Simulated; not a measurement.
Computed with DFT PBE, scalar-relativistic, plane waves, PAW. Settings: cutoff 420 eV, Γ-centred meshes spaced at most about 0.3 Å⁻¹ (2π included), Gaussian smearing. No spin polarisation.

Temperature and zero-point effects are left out.

Compare these two cells of BeZn₃Se₄, each relaxed at this level.

A.

```cif
data_structure
_symmetry_space_group_name_H-M 'P-43m'
_symmetry_Int_Tables_number 215
_cell_length_a 5.5919
_cell_length_b 5.5919
_cell_length_c 5.5919
_cell_angle_alpha 90.000
_cell_angle_beta 90.000
_cell_angle_gamma 90.000
_cell_volume 174.86
loop_
_atom_site_label
_atom_site_type_symbol
_atom_site_symmetry_multiplicity
_atom_site_Wyckoff_symbol
_atom_site_fract_x
_atom_site_fract_y
_atom_site_fract_z
_atom_site_occupancy
Be1 Be 1 a 0.00000 0.00000 0.00000 1
Zn1 Zn 3 c 0.00000 0.50000 0.50000 1
Se1 Se 4 e 0.23557 0.23557 0.76443 1
```

B.

```cif
data_structure
_symmetry_space_group_name_H-M 'Pmn2_1'
_symmetry_Int_Tables_number 31
_cell_length_a 7.8866
_cell_length_b 6.8284
_cell_length_c 6.4880
_cell_angle_alpha 90.000
_cell_angle_beta 90.000
_cell_angle_gamma 90.000
_cell_volume 349.40
loop_
_atom_site_label
_atom_site_type_symbol
_atom_site_symmetry_multiplicity
_atom_site_Wyckoff_symbol
_atom_site_fract_x
_atom_site_fract_y
_atom_site_fract_z
_atom_site_occupancy
Be1 Be 2 a 0.00000 0.83046 0.99720 1
Zn1 Zn 2 a 0.50000 0.84142 0.99818 1
Zn2 Zn 4 b 0.74881 0.66963 0.49979 1
Se1 Se 2 a 0.00000 0.82683 0.34583 1
Se2 Se 4 b 0.23474 0.67545 0.88172 1
Se3 Se 2 a 0.50000 0.85873 0.38077 1
```

**Question.** Which would you expect to be lower, and how large is the difference?

**Answer.** B is lower, by 5 meV/atom. A has Be and Zn ordered on zinc blende sites, space group P-43m (No. 215), 21.9 Å³/atom and a gap of 1.76 eV on its mesh; B has Be and Zn ordered on wurtzite sites, space group Pmn2_1 (No. 31), 21.8 Å³/atom and a gap of 1.76 eV. Counting Se atoms around Be and Zn (those within 1.25 times the shortest such distance or 1.15 times the sum of covalent radii), A and B both have Be 4, Zn 4. Both come from invented guesses.

Kohn–Sham gaps at this level usually fall short of measured ones. Cells relaxed within their symmetry can be saddle points.

The small preference for B is a near-degeneracy between two stackings of the same tetrahedral network. In both cells every Se binds one Be and three Zn, so the nearest-neighbour bonding is almost unchanged and the energies separate only through more distant interactions and relaxation. This also fits the nearly equal volumes and the matching gaps, whose edges are probably mainly Se 4p below and cation s with Se s character above.

The sign is less expected, since ZnSe and BeSe both favour zinc blende. The lower symmetry of B may let Se adjust more freely to the short Be–Se and longer Zn–Se bonds, but a difference of 5 meV/atom could equally reflect the functional's treatment of weak longer-range interactions or unequal k-point sampling of the two cells. The result therefore supports close competition between the stackings more firmly than a wurtzite-type ground state. Whether either ordered cell would resist separation into BeSe and ZnSe is a different question, which this comparison leaves open.
